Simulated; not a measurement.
Computed with an electronic-structure code, DFT PBE, scalar-relativistic, plane waves, PAW. Settings: cutoff 420 eV, Γ-centred meshes spaced at most about 0.3 Å⁻¹, and about 0.25 Å⁻¹ or finer for metals (2π included), Gaussian smearing. Cells run with spin keep no moment; the others have no spin polarisation.

All energies are static (0 K, no zero-point motion).

Question: Which of these relaxed structures of Al5VN6 is the lowest in energy?
A.

```xyz
12
Lattice="2.8661 0.0000 0.0000 0.0000 2.8661 0.0000 0.0000 0.0000 12.4389" Properties=species:S:1:pos:R:3 pbc="T T T"
Al    0.0000    0.0000    8.3351
Al    1.4331    1.4331   10.3976
Al    0.0000    0.0000    0.0000
Al    1.4331    1.4331    2.0413
Al    0.0000    0.0000    4.1038
V     1.4331    1.4331    6.2194
N     0.0000    0.0000   10.3944
N     1.4331    1.4331    0.0000
N     0.0000    0.0000    2.0445
N     1.4331    1.4331    4.0782
N     0.0000    0.0000    6.2194
N     1.4331    1.4331    8.3606
```

B.

```xyz
12
Lattice="2.8690 0.0000 0.0000 -1.4345 2.4846 0.0000 0.0000 0.0000 14.2686" Properties=species:S:1:pos:R:3 pbc="T T T"
Al    0.0000    0.0000    0.0000
Al    0.0000    1.6564   11.9168
Al    1.4345    0.8282    9.5621
Al    0.0000    1.6564    4.7065
Al    1.4345    0.8282    2.3517
V     0.0000    0.0000    7.1343
N     1.4345    0.8282   13.0930
N     0.0000    0.0000   10.7429
N     0.0000    1.6564    8.4248
N     1.4345    0.8282    5.8438
N     0.0000    0.0000    3.5256
N     0.0000    1.6564    1.1756
```

C.

```xyz
12
Lattice="2.8236 0.0000 0.0000 -1.4118 2.4453 0.0000 0.0000 0.0000 15.5129" Properties=species:S:1:pos:R:3 pbc="T T T"
Al    1.4118    0.8151   12.9360
Al    1.4118    0.8151    0.0000
Al    1.4118    0.8151    2.5769
Al    1.4118    0.8151    5.1586
Al    1.4118    0.8151   10.3543
V     1.4118    0.8151    7.7564
N     0.0000    1.6302   14.2200
N     0.0000    1.6302    1.2929
N     0.0000    1.6302    3.8791
N     0.0000    1.6302    6.4499
N     0.0000    1.6302    9.0630
N     0.0000    1.6302   11.6338
```

Answer: B. The next of these, A, lies 26 meV/atom higher. Forms: B P-3m1; A P4/mmm; C P-6m2. Counting N atoms around Al and V (those within 1.25 times the shortest such distance or 1.15 times the sum of covalent radii): B has Al 6, V 6; A has Al 6, V 6; C has Al 6, V 6. All come from invented guesses.

The k mesh leaves some 4 meV/atom of noise in the energy of each metallic cell. Cells relaxed within their symmetry can be saddle points. Some structure types and database cells were kept out of the candidates from the start, so a known form may be missing.
